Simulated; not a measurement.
Method: DFT PBE, scalar-relativistic, plane waves, PAW. Settings: cutoff 420 eV, Γ-centred meshes spaced at most about 0.3 Å⁻¹, and about 0.25 Å⁻¹ or finer for metals (2π included), Gaussian smearing. No spin polarisation.

Temperature and zero-point effects are left out.

Task: Order these relaxed structures of Ti3Si4Ni by energy, lowest first, with the energy over the lowest of them.
A.

```cif
data_structure
_symmetry_space_group_name_H-M 'Pmm2'
_symmetry_Int_Tables_number 25
_cell_length_a 3.6433
_cell_length_b 6.8341
_cell_length_c 4.5972
_cell_angle_alpha 90.000
_cell_angle_beta 90.000
_cell_angle_gamma 90.000
_cell_volume 114.46
loop_
_atom_site_label
_atom_site_type_symbol
_atom_site_symmetry_multiplicity
_atom_site_Wyckoff_symbol
_atom_site_fract_x
_atom_site_fract_y
_atom_site_fract_z
_atom_site_occupancy
Ti1 Ti 1 b 0.00000 0.50000 0.13127 1
Ti2 Ti 1 c 0.50000 0.00000 0.48992 1
Ti3 Ti 1 a 0.00000 0.00000 0.00000 1
Si1 Si 2 g 0.00000 0.72459 0.60210 1
Si2 Si 2 h 0.50000 0.25391 0.98489 1
Ni1 Ni 1 d 0.50000 0.50000 0.61083 1
```

B.

```cif
data_structure
_symmetry_space_group_name_H-M 'Pmm2'
_symmetry_Int_Tables_number 25
_cell_length_a 3.4001
_cell_length_b 6.3240
_cell_length_c 5.2732
_cell_angle_alpha 90.000
_cell_angle_beta 90.000
_cell_angle_gamma 90.000
_cell_volume 113.39
loop_
_atom_site_label
_atom_site_type_symbol
_atom_site_symmetry_multiplicity
_atom_site_Wyckoff_symbol
_atom_site_fract_x
_atom_site_fract_y
_atom_site_fract_z
_atom_site_occupancy
Ti1 Ti 1 d 0.50000 0.50000 0.37419 1
Ti2 Ti 2 g 0.00000 0.23737 0.63619 1
Si1 Si 1 d 0.50000 0.50000 0.87109 1
Si2 Si 1 c 0.50000 0.00000 0.87481 1
Si3 Si 2 g 0.00000 0.23608 0.13783 1
Ni1 Ni 1 c 0.50000 0.00000 0.33187 1
```

C.

```cif
data_structure
_symmetry_space_group_name_H-M 'P4mm'
_symmetry_Int_Tables_number 99
_cell_length_a 4.6670
_cell_length_b 4.6670
_cell_length_c 5.2152
_cell_angle_alpha 90.000
_cell_angle_beta 90.000
_cell_angle_gamma 90.000
_cell_volume 113.59
loop_
_atom_site_label
_atom_site_type_symbol
_atom_site_symmetry_multiplicity
_atom_site_Wyckoff_symbol
_atom_site_fract_x
_atom_site_fract_y
_atom_site_fract_z
_atom_site_occupancy
Ti1 Ti 2 c 0.00000 0.50000 0.36614 1
Ti2 Ti 1 a 0.00000 0.00000 0.62239 1
Si1 Si 2 c 0.00000 0.50000 0.86856 1
Si2 Si 1 a 0.00000 0.00000 0.11754 1
Si3 Si 1 b 0.50000 0.50000 0.13492 1
Ni1 Ni 1 b 0.50000 0.50000 0.65574 1
```

D.

```cif
data_structure
_symmetry_space_group_name_H-M 'R3:H'
_symmetry_Int_Tables_number 146
_cell_length_a 6.9479
_cell_length_b 6.9479
_cell_length_c 8.2125
_cell_angle_alpha 90.000
_cell_angle_beta 90.000
_cell_angle_gamma 120.000
_cell_volume 343.34
loop_
_atom_site_label
_atom_site_type_symbol
_atom_site_symmetry_multiplicity
_atom_site_Wyckoff_symbol
_atom_site_fract_x
_atom_site_fract_y
_atom_site_fract_z
_atom_site_occupancy
Ti1 Ti 9 b 0.77637 0.03288 0.37548 1
Si1 Si 9 b 0.20951 0.95490 0.62512 1
Si2 Si 3 a 0.00000 0.00000 0.13858 1
Ni1 Ni 3 a 0.00000 0.00000 0.85963 1
```

Result: D (0 meV/atom), A (20 meV/atom), B (67 meV/atom), C (109 meV/atom). Forms: D R3; A Pmm2; B Pmm2; C P4mm. Counting Si atoms around Ni and Ti (those within 1.25 times the shortest such distance or 1.15 times the sum of covalent radii, 1.27 where that leaves under three; a plus sign parts nearer from farther groups; a slash parts the counts of unlike sites): D has Ti 7, Ni 1+6; A has Ti 6/8, Ni 6; B has Ti 6, Ni 5+1; C has Ti 6, Ni 6. A holds Si–Si chains (shortest 2.54 Å) (bonds between like non-metal atoms; other contacts aren't counted). All come from invented guesses. Shaken at random and relaxed again, D falls into a cell with space group P1 (No. 1), 64 meV/atom lower and the lowest form computed, so it is a saddle point or a shallow minimum.

The k mesh leaves some 4 meV/atom of noise in the energy of each metallic cell. Cells without such a test can be saddle points. Some structure types and database cells were kept out of the candidates from the start, so a known form may be missing.
